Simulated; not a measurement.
All numbers below come from DFT PBE, scalar-relativistic, plane waves, PAW. All cells share a 420 eV cutoff and Γ-centred k meshes spaced about 0.3 Å⁻¹ or finer (0.25 for metals, 2π included). No spin polarisation.

Relaxed structures of LiZr₄N, with energies over the first row. Coordination counts Li or Zr atoms around N (for each partner element, those within 1.25 times its shortest distance or 1.15 times the sum of covalent radii, where it is the nearest in units of that sum or under 1.3).

```
#   form                   sites  V (Å³/atom)  coordination  ΔE (meV/atom)
1  P-3m1  Li 1a; Zr 2d, 2d; N 1b         19.8           N 6              0
2   R-3m  Li 3a; Zr 6c, 6c; N 3b         19.8           N 6             20
```

A further structure, relaxed alike:

```cif
data_structure
_symmetry_space_group_name_H-M 'I4/m'
_symmetry_Int_Tables_number 87
_cell_length_a 7.6767
_cell_length_b 7.6767
_cell_length_c 3.7986
_cell_angle_alpha 90.000
_cell_angle_beta 90.000
_cell_angle_gamma 90.000
_cell_volume 223.86
loop_
_atom_site_label
_atom_site_type_symbol
_atom_site_symmetry_multiplicity
_atom_site_Wyckoff_symbol
_atom_site_fract_x
_atom_site_fract_y
_atom_site_fract_z
_atom_site_occupancy
Li1 Li 2 a 0.00000 0.00000 0.00000 1
Zr1 Zr 8 h 0.77510 0.57965 0.00000 1
N1 N 2 b 0.00000 0.00000 0.50000 1
```

**Question.** Place it among the others.

**Answer.** It is the highest, 81 meV/atom above row 1, with space group I4/m (No. 87) and 18.7 Å³/atom. Counting Li or Zr atoms around N, this cell and row 1 both have N 6. Li is surrounded by 2 N at 1.90 Å and 8 Zr at 2.91 Å; around Zr lie 1 N at 2.20 Å, 2 Li at 2.91 Å, 8 Zr at 3.11–3.26 Å, 1 Li at 3.66 Å and 3 Zr at 3.66–3.80 Å; N is surrounded by 2 Li at 1.90 Å and 4 Zr at 2.20 Å.

For metals, differences of a few meV/atom aren't resolved. A magnetic state wasn't ruled out in cells without spin, among them R-3m. Trial moments fell under 0.15 μB along the way in P-3m1 and I4/m; another start might hold them. With atoms moved at random, row 1 came back. Row 2 and the further cell had no clear such test and can be saddle points.

Wall time of the runs, where recorded: PBE single point (3 runs, 6 atoms), 45 to 79 s each on one thread; PBE cell relaxation (3 runs, 6 atoms), 3.1 to 9.9 min each on one thread; PBE phonon run, 40 min on 3 threads. They ran on AMD EPYC (Zen 3). Launch command of the longest: `dft run input.yaml --threads 3 --pin off --max-ram 7680MiB --backend cpu --events-out ev --progress --plain --runs-dir out`. The times give a sense of scale, and aren't a controlled comparison. The hosts were shared with other jobs. The program was a development build.
